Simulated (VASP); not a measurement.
Here is a VASP 6.6.1 calculation.

INCAR

```
SYSTEM = CeO
ALGO = Normal ; EDIFF = 1E-7
ENCUT = 520 ; GGA = CA
ISIF = 2 ; ISMEAR = 0
ISPIN = 2 ; LASPH = .True.
LCHARG = .True. ; LDAU = .True.
LDAUJ = 0 0 ; LDAUL = 3 -1
LDAUPRINT = 1 ; LDAUTYPE = 2
LDAUU = 2 0 ; LELF = .True.
LMAXMIX = 6 ; LORBIT = 11
LREAL = .False. ; LVHAR = .True.
LWAVE = .False. ; MAGMOM = 1 -1 0 0
NELM = 100 ; PREC = Accurate
SIGMA = 0.05
```

File KPOINTS:

```
k-points
0
Gamma
  6 6 6
  0 0 0
```

POSCAR

```
CeO
1.0
    0.0000000000      2.8880971600      2.8880971600
    2.8880971600      0.0000000000      2.8880971600
    2.8880971600      2.8880971600      0.0000000000
Ce O
2 2
Direct
    0.0000000000      0.0000000000      0.0000000000
    0.5000000000      0.5000000000      0.5000000000
    0.2500000000      0.2500000000      0.2500000000
    0.7500000000      0.7500000000      0.7500000000
```

Potentials or basis: VASP PAW LDA potentials, release 64 (Ce, O).

Run with:

```sh
$ cat potpaw_LDA.64/Ce/POTCAR potpaw_LDA.64/O/POTCAR > POTCAR
$ mpirun -np 1 vasp_std > vasp.out
```

Predict the band gap on the k mesh.

none (metal or under the smearing width).

Estimate the net moment.

0.00 μB per cell.

Predict the pressure.

31.9 GPa.

Eigenvalues of the final occupation matrices:
```tsv
site	spin	trace	eigenvalues
site 1 f	1	0.92	0.04 0.04 0.04 0.04 0.25 0.25 0.25
site 1 f	2	0.30	0.03 0.03 0.03 0.04 0.05 0.05 0.05
site 2 f	1	0.30	0.03 0.03 0.03 0.04 0.05 0.05 0.05
site 2 f	2	0.92	0.04 0.04 0.04 0.04 0.25 0.25 0.25
```

Caveat: the magnetic or orbital state may not be the lowest; the pressure on the cell as given is tens of GPa; spin-orbit coupling is left out, which moves the levels of the heavy elements. The state reached can hang on the start; a lower one may exist.

Timing: the LDA+U single point behind this (4 atoms in its input) took 52 s (wall time) on one MPI rank of AMD EPYC 9R45 (Zen 5). The host was shared, so the time is rough.
